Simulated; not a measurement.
**Stability checks on a candidate for SnO2**

It was reached by relaxing an invented guess, and it needn't be the stable form of this composition.

Theory: DFT PBE+D3(BJ), scalar-relativistic, plane waves, PAW. The final run on the 3-atom cell used 420 eV, a Γ-centred 10×10×6 mesh, 0.02 eV smearing and no spin polarisation.

```yaml
crystal:
  lattice:
    - [3.21636, 0.00000, 0.00000]
    - [-1.60818, 2.78545, 0.00000]
    - [0.00000, 0.00000, 4.60033]
  atoms:
    - { symbol: Sn, position: [0.00000, 0.00000, 0.00000] }
    - { symbol: O, position: [0.33333, 0.66667, 0.78027] }
    - { symbol: O, position: [0.66667, 0.33333, 0.21973] }
```

Energies over the elements count from the elements' standard structures at the same level (O₂ as a molecule), with no fitted energy shifts. The references include grey tin.

Q: These tests were run: energy against the elements; random kick, then relaxation without symmetry; phonons at Γ. What do they show?

A:

```
                                         test                        result
                  energy against the elements                −1.535 eV/atom
random kick, then relaxation without symmetry                       returns
                                 phonons at Γ  lowest optical mode 387 cm⁻¹
```

It fails none of these tests. Whether a mixture of other phases lies lower isn't tested here. Phonons away from Γ weren't computed.

The kick test ran on a coarse mesh. The run for the phonons used a 10×10×6 k mesh.

Wall time of the runs, where recorded: PBE+D3(BJ) single point (3 atoms), 4.1 s; PBE+D3(BJ) cell relaxation (3 atoms), 2.1 min; PBE+D3(BJ) phonon run, 8.5 min. They ran on one thread of Intel Xeon at 2.5 GHz (Skylake/Cascade Lake). Launch command: `dft run input.yaml --threads 1 --pin off --max-ram 2560MiB --backend cpu --events-out ev --progress --plain --runs-dir out`. This isn't a like-for-like benchmark. The hosts were shared with other jobs. The program was a development build.
